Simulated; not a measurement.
All numbers below come from DFT PBE, scalar-relativistic, plane waves, PAW. Settings: cutoff 420 eV, Γ-centred meshes spaced at most about 0.3 Å⁻¹, and about 0.25 Å⁻¹ or finer for metals (2π included), Gaussian smearing. No spin polarisation.

Temperature and zero-point effects are left out.

Question: Which of these relaxed structures of Y₂Lu₃F is the lowest in energy?
1.

```
CELL_PARAMETERS angstrom
6.24603 0.00000 0.00000
-3.12302 5.40922 0.00000
0.00000 0.00000 6.03995
ATOMIC_POSITIONS crystal
Y 0.66667 0.33333 0.00000
Y 0.33333 0.66667 0.00000
Lu 0.00000 0.50000 0.50000
Lu 0.50000 0.50000 0.50000
Lu 0.50000 0.00000 0.50000
F 0.00000 0.00000 0.00000
```

2.

```
CELL_PARAMETERS angstrom
4.50512 0.00000 0.00000
0.00000 4.50512 0.00000
0.00000 0.00000 8.38850
ATOMIC_POSITIONS crystal
Y 0.00000 0.00000 0.91972
Y 0.50000 0.50000 0.65034
Lu 0.00000 0.00000 0.54257
Lu 0.50000 0.00000 0.27091
Lu 0.00000 0.50000 0.27091
F 0.50000 0.50000 0.90904
```

Answer: 2. The other, cell 1, lies 0.75 eV/atom higher. Forms: cell 2 P4mm; cell 1 P6/mmm. Counting Lu or Y atoms around F (for each partner element, those within 1.25 times its shortest distance or 1.15 times the sum of covalent radii, where it is the nearest in units of that sum or under 1.3; the shortest distance is added where it exceeds 1.18 times the sum of covalent radii): cell 2 has F 1; cell 1 has F 6 from 3.6 Å. Both come from invented guesses.

Cells relaxed within their symmetry can be saddle points. Some candidate types were left out of the draw beforehand, so a known form may be missing.
